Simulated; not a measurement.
Space group P6_3mc (No. 186). a = 8.483 Å, b = 8.483 Å, c = 6.911 Å, α = 90.00°, β = 90.00°, γ = 120.00°
```csv
atom,site,symmetry,x,y,z
Cd,6c,.m.,0.1625,0.8375,0.3712
Cd,2b,3m.,0.3333,0.6667,0.8886
Se,2b,3m.,0.3333,0.6667,0.5007
S,6c,.m.,0.1657,0.8343,0.9990
```

Equation of state of this Cd4SeS3 structure (not necessarily the ground state), with shape and atoms relaxed at each volume where symmetry leaves them free. Level of theory: DFT PBE, scalar-relativistic, plane waves, PAW.

Settings: cutoff 420 eV, Γ-centred mesh 6×6×4 on the computed 16-atom cell, Gaussian smearing of 0.02 eV; no spin polarisation.

| V (Å³/atom) | E − E(largest V) (meV/atom) | P (GPa) | gap on mesh (eV) |
| --- | --- | --- | --- |
| 23.689 | 42.38 | 8.72 | 1.23 |
| 24.497 | 5.58 | 5.96 | 1.16 |
| 25.304 | -18.42 | 3.63 | 1.09 |
| 26.112 | -31.63 | 1.66 | 1.02 |
| 26.919 | -35.72 | 0.00 | 0.95 |
| 27.727 | -32.09 | -1.40 | 0.88 |
| 28.535 | -21.94 | -2.59 | 0.81 |
| 29.611 | 0.00 | -3.89 | 0.72 |

Problem. Fit a third-order Birch–Murnaghan equation, E = E0 + (9V0B0/16)·[(x − 1)³B0' + (x − 1)²(6 − 4x)] with x = (V0/V)^(2/3), to E(V).

Solution. V0 = 26.92 Å³/atom, B0 = 51 GPa, B0' = 4.6.

The cell was found from a proposed guess, not taken from experiment.

Cost: of two of the runs behind this (PBE cell relaxation; inputs of 16 atoms), the shorter took 31 s of wall time and the longer 4.1 min, on one thread of Intel Xeon 6975P-C (Granite Rapids). Launch command: `dft run input.yaml --threads 1 --pin off --max-ram 2560MiB --backend cpu --events-out ev --progress --plain --runs-dir out`. The hosts were shared with other jobs. The program was a development build.
